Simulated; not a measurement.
**Lattice dynamics at Γ of Cs2AgInCl6 (elpasolite)**

Perturbation theory with PBEsol on the PBEsol cell, ground state and force constants on a 4×4×4 mesh. No spin polarisation. The prototype was imposed, so other structures may be more stable.

Space group Fm-3m (No. 225), cubic; a = 10.384 Å in the conventional setting, 27.99 Å³ an atom. Around Cs lie 12 Cl at 3.67 Å; around Ag lie 6 Cl at 2.66 Å; around In lie 6 Cl at 2.53 Å; around Cl lie 1 In at 2.53 Å and 1 Ag at 2.66 Å and 4 Cs at 3.67 Å.

```xyz
10
Lattice="0.0000 5.1920 5.1920 5.1920 0.0000 5.1920 5.1920 5.1920 0.0000" Properties=species:S:1:pos:R:3 pbc="T T T"
Cs    2.5960    2.5960    2.5960
Cs    7.7880    7.7880    7.7880
Ag    0.0000    0.0000    0.0000
In    5.1920    5.1920    5.1920
Cl    7.7241    5.1920    5.1920
Cl    5.1920    2.6599    5.1920
Cl    5.1920    7.7241    5.1920
Cl    2.6599    5.1920    5.1920
Cl    5.1920    5.1920    7.7241
Cl    5.1920    5.1920    2.6599
```

Optical modes without the longitudinal term:
```
ω (cm⁻¹)  degeneracy  IR intensity, summed over the level ((D/Å)²/amu)
      35           3                                              0.00
      46           3                                              0.00
      49           3                                              0.34
      79           3                                             10.47
      84           3                                              0.00
     124           3                                              0.00
     130           3                                              3.75
     150           2                                              0.00
     248           3                                             18.61
     275           1                                              0.00
```

All optical modes at Γ are real, from 35 to 275 cm⁻¹ without the longitudinal term; this says nothing of other wave vectors. The long-range field leaves the highest mode where it is. Of the real levels 4 are infrared active, the strongest at 248 cm⁻¹.

The electronic dielectric tensor ε∞ is 4.01 in all directions. With the ions relaxed, ε⁰ is 10.0 in all directions. Born charges, averaged over directions: Cs +1.36, Ag +1.32, In +3.63, Cl -1.28 e.

For comparison, on the r2SCAN cell the mean ε∞ is 3.70 with PBE (ground state on 4×4×4; least gap 1.05 eV).

Spin-orbit coupling is left out, which matters wherever the heavy atoms make up the band edges.

Time and hardware: 6 timed runs behind this needed 8.4 s to 2.6 min of wall time each (median 24 s), on 4 threads of Intel Xeon Platinum 8488C (Sapphire Rapids). For example: PBE band structure (10 atoms), 8.4 s; PBEsol relaxation (10 atoms), 13 s; PBE relaxation (10 atoms), 19 s; r2SCAN relaxation (10 atoms), 28 s; PBEsol phonon run, 2.6 min. Launch command: `dft run input.yaml --threads 4 --pin off --max-ram 7372MiB --backend cpu --events-out ev --progress --plain --runs-dir out`. Each time covers all that its run computed. The hosts were shared, and the program was a development build.
